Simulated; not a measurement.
All-electron card of LaN

```
CELL_PARAMETERS angstrom
0.00000 2.80644 2.80644
2.80644 0.00000 2.80644
2.80644 2.80644 0.00000
ATOMIC_POSITIONS crystal
La 0.00000 0.00000 0.00000
N 0.25000 0.25000 0.25000
```

Atom numbers follow the list: La1, N2.

The cell was built from the zincblende type and relaxed in the same program, and has space group F-43m; it needn't be a known or the stable phase.

No spin–orbit coupling, which matters for the heavy atoms here.

Levels of theory: DFT, PBE, all-electron LAPW, scalar-relativistic; DFT, PBE, PAW with the program's default frozen-core files, scalar-relativistic.

For LAPW: a Γ-centred 11×11×11 k mesh, Fermi–Dirac smearing of 0.05 eV, basis error target 1 meV/atom, no spin polarisation. PAW takes a cutoff of 420 eV at this cell. The runs share mesh, smearing and spin set-up. Values come from LAPW unless marked.

```
Band gap                         : 1.17 eV, indirect from X (-0.5, -0.5, 0) to Γ
Bader charges (from the PAW run) : La1 +1.70, N2 -1.70 e
Pressure at this cell            : 0.03 GPa
Volume per atom                  : 22.10 Å³
```

Task: Give the computed value. Löwdin charges (with 0.03 e of the cell spilling out of the atomic basis, so their sizes and signs hang on that basis).

Result: La1 0.67, N2 -0.64 e.

Task: Predict this quantity. Smallest direct gap on the path.

Result: 2.25 eV.

Cost: of two timed runs behind this (inputs of 2 atoms), the shorter took 17 s of wall time and the longer 28 s, on one thread (processor not recorded). The program was a development build.
